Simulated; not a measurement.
input.yaml

```yaml
crystal:
  lattice:
    - [14.0, 0.0, 0.0]
    - [0.0, 14.4, 0.0]
    - [0.0, 0.0, 14.8]
  atoms:
    - { symbol: Pb, position: [0.5, 0.5, 0.5], spin: 4.0 }
  symmetry: { detect: false, time_reversal: true }
hamiltonian:
  xc: blyp
  pseudopotentials:
    kind: paw
    paw:
      Pb: "pseudopotentials/Pb.paw"
basis:
  ecutwfc: 420
  fft_grid_basis: typed
kpoints:
  mp_grid: { grid: [1, 1, 1], shift: [0, 0, 0] }
magnetization:
  spin_polarized: true
scf:
  occupations: { method: fermi_dirac, width: 0.01 }
```

Terminal output

```
Engine: dft, aarch64-unknown-linux-gnu
Pseudopotentials: kind: paw
Pseudopotential: Pb, paw, valence charge 14, recommended cutoff 420 eV (normal) 
Functional definition: BLYP
  parameter beta = 0.0042
  parameter a = 0.04918
  parameter b = 0.132
  parameter c = 0.2533
  parameter d = 0.349
  exchange = b88_x(beta = beta)
  correlation = lyp_c(a = a, b = b, c = c, d = d)
Crystal: 1 atoms, lattice volume = 2983.680 Å³
Basis set: ecut = 420 eV, 58327 PW (Γ), exchange–correlation on 192×200×200 points (8 copies of the dense FFT grid, shifted against one another)
Bands: 13, of which v1, the nominal top of the filled ones, is band 7 counted from 1 (6 counted from 0)
Symmetry: 1 space group operations
k-points: 1
Non-local potential: Pb, projectors of the file, l = 0: 2, l = 1: 2, l = 2: 2, l = 3: 2
PAW form: soft (Blöchl's): semilocal exchange-correlation on the pseudo side does not see the compensation charge
PAW frozen core: Pb, regenerated for the run's functional, and the local potential with it (the file was generated under x = pbe(κ = 0.804, μ = 0.2195149727645171), c = pbe(β = 0.06672455060314922))
PAW one-centre angular grid: Pb, 590 points (default); XC on 64 Gauss nodes
Initial density: superposition of atomic densities (neutral atoms: chi_scale 0, normalization atom)
Starting moments: Σ|m| = 4 μB on 1 of 1 site
Initial wavefunctions: pseudopotential atomic-orbital guess
Functional: x = b88, c = lyp
iter 1 solved again at ethr=2.36e-5 eV; its pass at ethr=3.10e-3 eV (dr2=3.30e-3 eV) is discarded
SCF iter   1: F=—  HF=-11930.821708 eV  |F-HF|=—  |Δ(HF+E_count)|=         —  Δρ=1.48e-2 (↑1.48e-2 ↓1.45e-2)  dr2=4.42e-3  dr2_m=5.90e0  M=2.000 μB ∫|m|=2.000 μB  β_m=0.30  ethr=2.36e-5  ⟨swp⟩=5.5  Hψ=274  notcnv=0
eigensolver tolerance schedule calibrated: the retry pair's looser diagonalisation under-reported the residual by θ = 0.25 (0.12/decade); ethr = c·dr2/N_el runs at the constant in force after the calibration composes with the one it found (an armed cap, an earlier calibration), c = 7.0e-2
spin=Collinear: Resta preconditioning applied to the charge; magnetization (m = ρ↑ − ρ↓) channel mixes plain (no charge-response kernel on spin).
SCF iter   2: F=—  HF=-11931.523152 eV  |F-HF|=—  |Δ(HF+E_count)|=   7.01e-1  Δρ=1.05e-2 (↑1.05e-2 ↓1.03e-2)  dr2=1.16e-3  dr2_m=2.97e0  M=2.000 μB ∫|m|=2.000 μB  β_m=0.30  ethr=2.20e-5  ⟨swp⟩=4.5  Hψ=69  notcnv=0
spin-set hold released at iteration 2 (site moments show no strong build): the magnetisation degrees of freedom join the quasi-Newton model from the next iteration; the mixer history was kept
SCF iter   3: F=—  HF=-11931.878646 eV  |F-HF|=—  |Δ(HF+E_count)|=   3.55e-1  Δρ=7.38e-3 (↑7.38e-3 ↓7.38e-3)  dr2=1.65e-5  dr2_m=1.49e0  M=2.000 μB ∫|m|=2.000 μB  β_m=0.06  ethr=5.78e-6  ⟨swp⟩=4.5  Hψ=75  notcnv=0
SCF iter   4: F=—  HF=-11932.006711 eV  |F-HF|=—  |Δ(HF+E_count)|=   1.28e-1  Δρ=5.98e-3 (↑5.89e-3 ↓5.98e-3)  dr2=3.02e-4  dr2_m=9.63e-1  M=2.000 μB ∫|m|=2.000 μB  β_m=0.38  ethr=8.20e-8  ⟨swp⟩=7.5  Hψ=101  notcnv=0
SCF iter   5: F=—  HF=-11932.232689 eV  |F-HF|=—  |Δ(HF+E_count)|=   2.26e-1  Δρ=1.29e-3 (↑1.17e-3 ↓1.29e-3)  dr2=1.07e-3  dr2_m=4.09e-2  M=2.000 μB ∫|m|=2.000 μB  β_m=0.59  ethr=8.20e-8  ⟨swp⟩=7.0  Hψ=109  notcnv=0
SCF iter   6: F=—  HF=-11932.242755 eV  |F-HF|=—  |Δ(HF+E_count)|=   1.01e-2  Δρ=5.69e-5 (↑5.69e-5 ↓3.98e-5)  dr2=2.54e-4  dr2_m=3.52e-5  M=2.000 μB ∫|m|=2.000 μB  β_m=0.66  ethr=8.20e-8  ⟨swp⟩=7.0  Hψ=96  notcnv=0
SCF iter   7: F=—  HF=-11932.242867 eV  |F-HF|=—  |Δ(HF+E_count)|=   1.12e-4  Δρ=1.38e-4 (↑1.38e-4 ↓1.39e-5)  dr2=1.24e-3  dr2_m=1.29e-4  M=2.000 μB ∫|m|=2.000 μB  β_m=0.47  ethr=8.20e-8  ⟨swp⟩=3.5  Hψ=70  notcnv=0  defer=3  recentre
SCF iter   8: F=—  HF=-11932.242822 eV  |F-HF|=—  |Δ(HF+E_count)|=   4.51e-5  Δρ=1.09e-5 (↑9.93e-6 ↓1.09e-5)  dr2=3.31e-6  dr2_m=2.21e-6  M=2.000 μB ∫|m|=2.000 μB  β_m=0.56  ethr=8.20e-8  ⟨swp⟩=2.0  Hψ=42  notcnv=0  defer=3
SCF iter   9: F=—  HF=-11932.242825 eV  |F-HF|=—  |Δ(HF+E_count)|=   2.40e-6  Δρ=4.85e-6 (↑4.85e-6 ↓2.37e-6)  dr2=1.19e-6  dr2_m=2.30e-7  M=2.000 μB ∫|m|=2.000 μB  β_m=0.61  ethr=1.65e-8  ⟨swp⟩=2.5  Hψ=37  notcnv=0  defer=3
SCF iter  10: F=—  HF=-11932.242825 eV  |F-HF|=—  |Δ(HF+E_count)|=   4.42e-7  Δρ=7.34e-6 (↑7.34e-6 ↓5.36e-7)  dr2=3.49e-6  dr2_m=3.62e-7  M=2.000 μB ∫|m|=2.000 μB  β_m=0.43  ethr=5.94e-9  ⟨swp⟩=2.5  Hψ=35  notcnv=0  defer=3  recentre
iter 11 did not close the SCF: its close was put off for the exchange–correlation potential of the local minority spin (scf_convergence_deferred on its scf_iter line)
SCF iter  11: F=-11932.242825 eV  HF=-11932.242825 eV  |F-HF|=3.83e-9  |Δ(HF+E_count)|=   1.21e-7  Δρ=3.14e-7 (↑3.14e-7 ↓2.03e-7)  dr2=5.27e-9  dr2_m=8.71e-10  M=2.000 μB ∫|m|=2.000 μB  β_m=0.66  ethr=4.98e-10  ⟨swp⟩=2.0  Hψ=59  notcnv=0
Mixer restart at iter 11: flushing history
SCF iter  12: F=—  HF=-11932.242825 eV  |F-HF|=—  |Δ(HF+E_count)|=         —  Δρ=1.61e-7 (↑1.61e-7 ↓6.36e-8)  dr2=1.65e-9  dr2_m=1.96e-10  M=2.000 μB ∫|m|=2.000 μB  β_m=0.66  ethr=4.98e-10  ⟨swp⟩=1.0  Hψ=23  notcnv=0  defer=3
iter 13 did not close the SCF: its close was put off for the readings that it lacked (scf_convergence_deferred on its scf_iter line)
SCF iter  13: F=-11932.242825 eV  HF=-11932.242825 eV  |F-HF|=1.19e-9  |Δ(HF+E_count)|=  5.49e-10  Δρ=2.96e-7 (↑2.96e-7 ↓2.93e-8)  dr2=5.75e-9  dr2_m=5.78e-10  M=2.000 μB ∫|m|=2.000 μB  β_m=0.66  ethr=8.20e-12  ⟨swp⟩=2.5  Hψ=47  notcnv=0
iter 14 did not close the SCF: its close was put off for the readings that it lacked (scf_convergence_deferred on its scf_iter line)
SCF iter  14: F=-11932.242825 eV  HF=-11932.242825 eV  |F-HF|=1.82e-11  |Δ(HF+E_count)|=  4.09e-10  Δρ=7.39e-8 (↑7.39e-8 ↓1.99e-8)  dr2=3.52e-10  dr2_m=3.98e-11  M=2.000 μB ∫|m|=2.000 μB  β_m=0.67  ethr=8.20e-12  ⟨swp⟩=1.0  Hψ=58  notcnv=0
iter 15 did not close the SCF: its close was put off for the readings that it lacked (scf_convergence_deferred on its scf_iter line)
SCF iter  15: F=-11932.242825 eV  HF=-11932.242825 eV  |F-HF|=5.46e-12  |Δ(HF+E_count)|=  3.09e-11  Δρ=1.76e-8 (↑1.76e-8 ↓2.89e-9)  dr2=2.06e-11  dr2_m=2.15e-12  M=2.000 μB ∫|m|=2.000 μB  β_m=0.66  ethr=1.75e-12  ⟨swp⟩=1.0  Hψ=57  notcnv=0
iter 16 did not close the SCF: its close was put off for the readings that it lacked (scf_convergence_deferred on its scf_iter line)
SCF iter  16: F=-11932.242825 eV  HF=-11932.242825 eV  |F-HF|=1.82e-12  |Δ(HF+E_count)|=  1.82e-12  Δρ=1.64e-8 (↑1.64e-8 ↓1.14e-9)  dr2=1.75e-11  dr2_m=1.74e-12  M=2.000 μB ∫|m|=2.000 μB  β_m=0.48  ethr=1.00e-12  ⟨swp⟩=1.0  Hψ=57  notcnv=0
SCF iter  17: F=-11932.242825 eV  HF=-11932.242825 eV  |F-HF|=9.09e-12  |Δ(HF+E_count)|=    0.00e0  Δρ=3.74e-9 (↑3.74e-9 ↓6.59e-10)  dr2=8.93e-13  dr2_m=1.16e-13  M=2.000 μB ∫|m|=2.000 μB  ethr=1.00e-12  ⟨swp⟩=1.0  Hψ=57  notcnv=0
SCF 1 converged in 17 iterations: F = -11932.242825 eV  dr2 = 8.93e-13
iteration 17: the least curvature of the free energy that was read at this close is 0.690 (0.943 in the run's own bands): not negative
smearing (spin ↑): bands 6 to 8 share 2.000 electrons (bands counted from 0; each is filled to between 0.6665 and 0.6668 of a full level; at each k-point the levels lie within 1.6e-5 eV, against a smearing width of 0.0100 eV). The entropy term TS of this state is 0.0191 eV
SCF converged after 17 iterations
Magnetization: 2.0000 μB (8.0000 up, 6.0000 down)
Absolute magnetization: 2.0131 μB (∫|ρ↑−ρ↓|, with the PAW one-centre terms)
Spin contamination: 0.0005 ħ² per cell (⟨S²⟩ above its minimum at these occupations)
Per-site moments (μB) at R_I (Å): [(1.999784366143151, 5.775)]
Free energy (F): -11932.242825 eV
Harris-Foulkes:  -11932.242825 eV  (|F-HF|=9.09e-12)
Internal energy: -11932.223730 eV  (E = F + TS)
E sigma→0 (E₀):  -11932.233277 eV
Entropy (-TS):   -0.019095 eV (-19.095 meV/atom)
Fermi energy:    -3.550998 eV
--- Per-component energies (eV) ---
  E_band       = -236.862118
  E_kinetic    = 287.186743
  E_local      = -2860.399622  (includes V_loc(G=0)·N_el)
  E_nonlocal   = 347.118498
  E_hartree    = 1223.385908
  E_xc         = -215.937296
  E_vxc        = -126.092733  (∫ρ·V_xc dr)
  E_paw        = -10435.561938  (= ΣΔE_a)
  E_vpaw       = -331.446868  (= ΣTr[D̂ρ^β])
  E_aug_tail   = 0.000049  (compensation charges beyond the density's cutoff)
  E_ewald      = -277.901696
  E_core_change = -0.114376  (= ΣΔE_core)
  E_smearing   = -0.019095  (= −TS)
  E_closure    = 0.000000  (closes the sum)
  Σ components = -11932.242825   (vs F -11932.242825, Δ=0.00e0)
--- Band table (eV) ---
  k-point 0 ↑: bands = ["-20.7323", "-20.7323", "-20.7323", "-20.7322", "-20.7322", "-12.0135", "-3.5579", "-3.5579", "-3.5579", "-0.4588", "0.4504", "0.5374", "0.5562"]
  k-point 0 ↓: bands = ["-20.5643", "-20.5643", "-20.5643", "-20.5642", "-20.5642", "-11.2501", "-2.7129", "-2.7129", "-2.7128", "-0.1470", "0.5640", "0.7283", "0.7544"]
```

Launched by

```sh
dft run input.yaml --threads 4 --pin off --max-ram 8192MiB --backend cpu --events-out ev --progress --plain --runs-dir out
```

On 4 threads of Arm Neoverse V1 (shared host) this took about 34 s of wall time and 130 s of CPU time, with 1.7 GiB at the peak.
